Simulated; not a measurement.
This guess for Zn4O is about to be relaxed.

```cif
data_structure
_symmetry_space_group_name_H-M 'P 1'
_symmetry_Int_Tables_number 1
_cell_length_a 2.9000
_cell_length_b 2.9000
_cell_length_c 8.8600
_cell_angle_alpha 90.000
_cell_angle_beta 90.000
_cell_angle_gamma 120.000
_cell_volume 64.53
loop_
_atom_site_label
_atom_site_type_symbol
_atom_site_fract_x
_atom_site_fract_y
_atom_site_fract_z
_atom_site_occupancy
Zn1 Zn 0.66667 0.33333 0.87000 1
Zn2 Zn 0.33333 0.66667 0.13000 1
Zn3 Zn 0.33333 0.66667 0.62000 1
Zn4 Zn 0.66667 0.33333 0.38000 1
O1 O 0.00000 0.00000 0.00000 1
```

Computed with DFT PBE, scalar-relativistic, plane waves, PAW. Cutoff 420 eV, Gaussian smearing, Γ-centred meshes. Cell and atoms relax first on a coarse mesh, the cell is then made exact in the group found at 0.06 to 0.08 Å, and last on a converged mesh; the steps can't lower the symmetry of their start. No spin polarisation.

A guess keeps its type if space group and coordination stay and the shape of the cell changes little (axis ratios within about 15 %, angles within 6°); the volume may change.

Q: Will the relaxed cell still be of the starting type?

A: It keeps its type. The symmetry stays P-3m1 (No. 164). The volume per atom grows by 4.7 %, from 12.9 to 13.5 Å³. The shortest distance goes from 2.03 Å (Zn–O) to 2.17 Å (Zn–O). The ratio c/a of the conventional cell changes by a factor of 0.97. Counting neighbours within 15 % of an atom's shortest distance, the start has O 6, Zn 3/12 and the end O 6, Zn 3/12.

Formation energies are uncorrected and refer to the elements' standard structures at the same level (O₂ as a molecule).

Q: At what energy does it end?

A: −0.40 eV/atom.

The last run used a 12×12×4 mesh (in the run's order of axes) for its 5-atom cell and Gaussian smearing of 0.10 eV. A later test with randomly moved atoms came back to the same energy, though modes that don't fit the test's cell weren't probed. Another cell of the same search, in P3m1, lies 28 meV/atom lower, so this cell isn't the stable form at this level.

In counts of neighbours, a slash parts the counts of unlike sites.

Wall times with 5 atoms in the input, where recorded: PBE single point (2 runs), 3.3 to 3.4 s each; PBE cell relaxation (3 runs), 7.1 to 69 s each. They ran on one thread of Intel Xeon 6975P-C (Granite Rapids). Launch command: `dft run input.yaml --threads 1 --pin off --max-ram 2560MiB --backend cpu --events-out ev --progress --plain --runs-dir out`. Each time covers all that its run computed. The hosts were shared, so the times are rough. The program was a development build.
